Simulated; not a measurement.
# Trial structures of Yb2Ti: starts and ends

All numbers below come from DFT PBE, scalar-relativistic, plane waves, PAW. Settings: cutoff 420 eV, Γ-centred meshes spaced at most about 0.3 Å⁻¹, and about 0.25 Å⁻¹ or finer for metals (2π included), Gaussian smearing. Collinear spin in cells that started with moments and kept them past the coarse steps, no spin elsewhere.

Each guess was relaxed in cell and atoms at zero pressure, within the symmetry of its start. Temperature and zero-point effects are left out. Coordination counts all near atoms (those within 1.25 times the shortest distance at each site; a plus sign parts nearer from farther groups).

| guess | made from | start group | V start (Å³/atom) | end group | V end (Å³/atom) | coordination at the end | gap on mesh (eV) | largest moment (μB) | E over the lowest end (meV/atom) |
| --- | --- | --- | --- | --- | --- | --- | --- | --- | --- |
| 1 | random cell | I4/mmm | 19.5 | I4/mmm | 30.8 | Yb 2+2, Ti 4 | 0 | - | 799 |
| 2 | Ta2B type | I4/mcm | 20.2 | ? | ? | ? | ? | ? | ? |
| 3 | SnSe2 type | P-3m1 | 20.0 | P-3m1 | 26.2 | Yb 12, Ti 12 | 0 | - | 0 |
| 4 | FeB2 type | P6/mmm | 18.6 | P6/mmm | 26.1 | Yb 5+6, Ti 2+12 | 0 | 1.2 | 104 |
| 5 | Hg2Rh type | P4/mmm | 18.7 | P4/mmm | 30.9 | Yb 6+4, Ti 10 | 0 | 0.2 | 248 |

Guess 2 as it starts:

```cif
data_structure
_symmetry_space_group_name_H-M 'I4/mcm'
_symmetry_Int_Tables_number 140
_cell_length_a 6.6111
_cell_length_b 6.6111
_cell_length_c 5.5516
_cell_angle_alpha 90.000
_cell_angle_beta 90.000
_cell_angle_gamma 90.000
_cell_volume 242.64
loop_
_atom_site_label
_atom_site_type_symbol
_atom_site_symmetry_multiplicity
_atom_site_Wyckoff_symbol
_atom_site_fract_x
_atom_site_fract_y
_atom_site_fract_z
_atom_site_occupancy
Yb1 Yb 8 h 0.33329 0.16671 0.00000 1
Ti1 Ti 4 a 0.00000 0.00000 0.75000 1
```

**Question.** Fill in the missing row: what does this guess relax into, and where does it rank?

**Answer.** It ends in space group I4/mcm (No. 140), with a = 7.924 Å, c = 5.481 Å, 28.7 Å³/atom and no gap, with moments up to 0.5 μB. It lies 11 meV/atom over the lowest end, above guess 3 and below guess 4. Counting all near atoms, this end has Yb 11, Ti 2+8 and the lowest (guess 3) has Yb 12, Ti 12.

```
CELL_PARAMETERS angstrom
-3.96199 3.96199 2.74064
3.96199 -3.96199 2.74064
3.96199 3.96199 -2.74064
ATOMIC_POSITIONS crystal
Yb 0.16053 0.33947 0.50000
Yb 0.33947 0.83947 0.17895
Yb 0.83947 0.66053 0.50000
Yb 0.66053 0.16053 0.82105
Ti 0.75000 0.75000 0.00000
Ti 0.25000 0.25000 0.00000
```

Energies over the elements count from the elements' standard structures at the same level, with no fitted energy shifts.

**Question.** Is the lowest end bound against the elements?

**Answer.** No: its formation energy is +0.30 eV/atom. The separate elements lie lower, so it is unstable against them.

The k mesh leaves some 4 meV/atom of noise in the energy of each metallic cell. A magnetic state wasn't ruled out in cells without spin, among them I4/mmm. The 4f shell of Yb is treated without a Hubbard U. The magnetic state reached may not be the lowest. Trial moments died out on the coarse mesh in P-3m1; another magnetic start might hold. Cells relaxed within their symmetry can be saddle points. A lower structure may well exist outside this small set. Some structure types and database cells were kept out of the candidates from the start, so a known form may be missing.

Wall times, where recorded: PBE single point (2 runs, 3 atoms), 3.5 to 16 s each; PBE cell relaxation (5 runs, 3 to 6 atoms), 92 s to 9.7 min each. They ran on one thread of Intel Xeon Platinum 8259CL (Skylake/Cascade Lake). Launch command: `dft run input.yaml --threads 1 --pin off --max-ram 2560MiB --backend cpu --events-out ev --progress --plain --runs-dir out`. Each time covers all that its run computed. The hosts were shared, and the program was a development build.
